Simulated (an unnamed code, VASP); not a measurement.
# W3C4: VASP beside the unnamed code

File INCAR:

```
SYSTEM = W3C4
PREC = Accurate ; ENCUT = 520
EDIFF = 1E-6 ; ISMEAR = 1
SIGMA = 0.1 ; LREAL = .False.
LASPH = .True. ; NELM = 100
ALGO = Fast ; ISIF = 2
LWAVE = .False. ; LCHARG = .False.
LDIPOL = .True. ; IDIPOL = 3
DIPOL = 0.5 0.5 0.341 ; GGA = PE
NBANDS = 38
```

File KPOINTS:

```
regular mesh
0
Gamma
  15 15 1
  0 0 0
```

Contents of POSCAR:

```
W3C4
1.0
    1.4602435473      2.5292160153      0.0000000000
   -2.9204870946      0.0000000000      0.0000000000
    0.0000000000      0.0000000000     29.3328597884
C W
4 3
Direct
    0.6666666667      0.3333333333      0.2045487567
    0.6666666667      0.3333333333      0.2935517191
    0.6666666667      0.3333333333      0.3884533677
    0.6666666667      0.3333333333      0.4803453939
    0.0000000000      0.0000000000      0.2418923462
    0.0000000000      0.0000000000      0.3410300747
    0.0000000000      0.0000000000      0.4393195672
```

Input for the unnamed code:

```yaml
crystal:
  lattice:
    - [1.4602435473, 2.5292160153, 0.0]
    - [-2.9204870946, 0.0, 0.0]
    - [0.0, 0.0, 29.3328597884]
  atoms:
    - { symbol: C, position: [0.6666666667, 0.3333333333, 0.2045487567] }
    - { symbol: W, position: [0.0, 0.0, 0.2418923462] }
    - { symbol: C, position: [0.6666666667, 0.3333333333, 0.2935517191] }
    - { symbol: W, position: [0.0, 0.0, 0.3410300747] }
    - { symbol: C, position: [0.6666666667, 0.3333333333, 0.3884533677] }
    - { symbol: W, position: [0.0, 0.0, 0.4393195672] }
    - { symbol: C, position: [0.6666666667, 0.3333333333, 0.4803453939] }
basis:
  ecutwfc: 420
kpoints:
  mp_grid: { grid: [15, 15, 1] }
hamiltonian:
  xc: pbe
  pseudopotentials: { kind: paw, paw: { folder: soft_1 } }
scf:
  occupations: { method: methfessel_paxton, width: 0.1 }
  n_extra_bands: 8
  max_iter: 160
output:
  forces: true
  eigenvalues: true
  write_density: true
  write_potential: true
  elf: true
  volumetric_format: npy
efield:
  axis: 3
  dipole_correction: true
```

Alike in both runs: task single point; functional PBE; k mesh 15 × 15 × 1; occupations methfessel-paxton of order 1, width 0.1 eV; no spin polarisation.

|  | VASP | unnamed code |
| --- | --- | --- |
| version | VASP 6.6.1 | unnamed code |
| potentials or method | VASP PAW PBE potentials, release 64 (C, W_sv) | scalar-relativistic, plane waves, PAW |
| plane-wave cutoff (eV) | 520 | 420 |
| valence electrons in the cell | 58 | 58 |

The unnamed code gave:

- gap on the k mesh at the Fermi level (eV): none
- rms of the force components (eV/Å): 0.699

**Question.** Estimate VASP's values.

**Answer.** gap on the k mesh at the Fermi level (eV): none; rms of the force components (eV/Å): 0.686.

A gap of «none» marks a metal or a gap that the smearing closes. The unnamed code warned: «xc_potential_rough_in_thin_density».

Spin-orbit coupling is left out, which matters for the levels of W.

Cost of the runs:

- unnamed code: 7.6 s of wall time on 4 threads of an Intel Xeon Platinum 8259CL (Skylake/Cascade Lake), started by `dft run input.yaml --threads 4 --pin off --max-ram 10240MiB --backend cpu --events-out ev --progress --plain --runs-dir out`.

Each time is that of a single run on a shared host, so it is rough. A run may also have computed things that aren't shown. The unnamed code was a development build. These times show the scale of the cost.
